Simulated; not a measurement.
The calculation used DFT PBE, scalar-relativistic, plane waves, PAW, and for the lanthanide a 4f-in-core norm-conserving potential. All cells share a 690 eV cutoff and Γ-centred k meshes spaced at most about 0.3 Å⁻¹ (about 0.25 or finer for metals, 2π included). No spin polarisation.

All energies are static (0 K, no zero-point motion).

Problem. Order these relaxed structures of TmF4 by energy, lowest first, with the energy over the lowest of them.
1.

```cif
data_structure
_symmetry_space_group_name_H-M 'P6/mmm'
_symmetry_Int_Tables_number 191
_cell_length_a 3.7809
_cell_length_b 3.7809
_cell_length_c 6.4262
_cell_angle_alpha 90.000
_cell_angle_beta 90.000
_cell_angle_gamma 120.000
_cell_volume 79.56
loop_
_atom_site_label
_atom_site_type_symbol
_atom_site_symmetry_multiplicity
_atom_site_Wyckoff_symbol
_atom_site_fract_x
_atom_site_fract_y
_atom_site_fract_z
_atom_site_occupancy
Tm1 Tm 1 a 0.00000 0.00000 0.00000 1
F1 F 4 h 0.33333 0.66667 0.18175 1
```

2.

```cif
data_structure
_symmetry_space_group_name_H-M 'P-43m'
_symmetry_Int_Tables_number 215
_cell_length_a 4.3973
_cell_length_b 4.3973
_cell_length_c 4.3973
_cell_angle_alpha 90.000
_cell_angle_beta 90.000
_cell_angle_gamma 90.000
_cell_volume 85.02
loop_
_atom_site_label
_atom_site_type_symbol
_atom_site_symmetry_multiplicity
_atom_site_Wyckoff_symbol
_atom_site_fract_x
_atom_site_fract_y
_atom_site_fract_z
_atom_site_occupancy
Tm1 Tm 1 b 0.50000 0.50000 0.50000 1
F1 F 4 e 0.23441 0.23441 0.23441 1
```

3.

```cif
data_structure
_symmetry_space_group_name_H-M 'Im-3m'
_symmetry_Int_Tables_number 229
_cell_length_a 5.1619
_cell_length_b 5.1619
_cell_length_c 5.1619
_cell_angle_alpha 90.000
_cell_angle_beta 90.000
_cell_angle_gamma 90.000
_cell_volume 137.54
loop_
_atom_site_label
_atom_site_type_symbol
_atom_site_symmetry_multiplicity
_atom_site_Wyckoff_symbol
_atom_site_fract_x
_atom_site_fract_y
_atom_site_fract_z
_atom_site_occupancy
Tm1 Tm 2 a 0.00000 0.00000 0.00000 1
F1 F 8 c 0.25000 0.25000 0.75000 1
```

4.

```cif
data_structure
_symmetry_space_group_name_H-M 'F-43m'
_symmetry_Int_Tables_number 216
_cell_length_a 8.9810
_cell_length_b 8.9810
_cell_length_c 8.9810
_cell_angle_alpha 90.000
_cell_angle_beta 90.000
_cell_angle_gamma 90.000
_cell_volume 724.40
loop_
_atom_site_label
_atom_site_type_symbol
_atom_site_symmetry_multiplicity
_atom_site_Wyckoff_symbol
_atom_site_fract_x
_atom_site_fract_y
_atom_site_fract_z
_atom_site_occupancy
Tm1 Tm 4 a 0.00000 0.00000 0.00000 1
F1 F 16 e 0.12936 0.37064 0.37064 1
```

5.

```cif
data_structure
_symmetry_space_group_name_H-M 'P4/mmm'
_symmetry_Int_Tables_number 123
_cell_length_a 6.4284
_cell_length_b 6.4284
_cell_length_c 7.6869
_cell_angle_alpha 90.000
_cell_angle_beta 90.000
_cell_angle_gamma 90.000
_cell_volume 317.66
loop_
_atom_site_label
_atom_site_type_symbol
_atom_site_symmetry_multiplicity
_atom_site_Wyckoff_symbol
_atom_site_fract_x
_atom_site_fract_y
_atom_site_fract_z
_atom_site_occupancy
Tm1 Tm 1 a 0.00000 0.00000 0.00000 1
F1 F 4 l 0.31441 0.00000 0.00000 1
```

Solution. 3 (0 meV/atom), 2 (361 meV/atom), 4 (452 meV/atom), 1 (474 meV/atom), 5 (627 meV/atom). Forms: cell 3 Im-3m; cell 2 P-43m; cell 4 F-43m; cell 1 P6/mmm; cell 5 P4/mmm. Counting F atoms around Tm (those within 1.25 times the shortest such distance or 1.15 times the sum of covalent radii, 1.27 where that leaves under three): cell 3 has Tm 8; cell 2 has Tm 4; cell 4 has Tm 4; cell 1 has Tm 12; cell 5 has Tm 4. All come from invented guesses.

The k mesh leaves some 4 meV/atom of noise in the energy of each metallic cell. No dispersion correction is applied, so the spacing and binding between layers, chains or molecules are poorly described (F-43m, P6/mmm, P4/mmm), and this can change margins and order among such cells. In Im-3m, P-43m, F-43m, P6/mmm, P4/mmm an odd number of valence electrons (the lanthanide is held trivalent, its 4f shell in the core) allows no gap without spin; another valence of the lanthanide, a larger cell or a magnetic state could open one. A magnetic state wasn't ruled out in cells without spin, among them Im-3m, P-43m, F-43m, P6/mmm, P4/mmm. Cells relaxed within their symmetry can be saddle points. Some types were kept out of the candidates beforehand, so the set may lack a known form.

The lanthanide is trivalent by construction, without f bands, f moments or other valences.
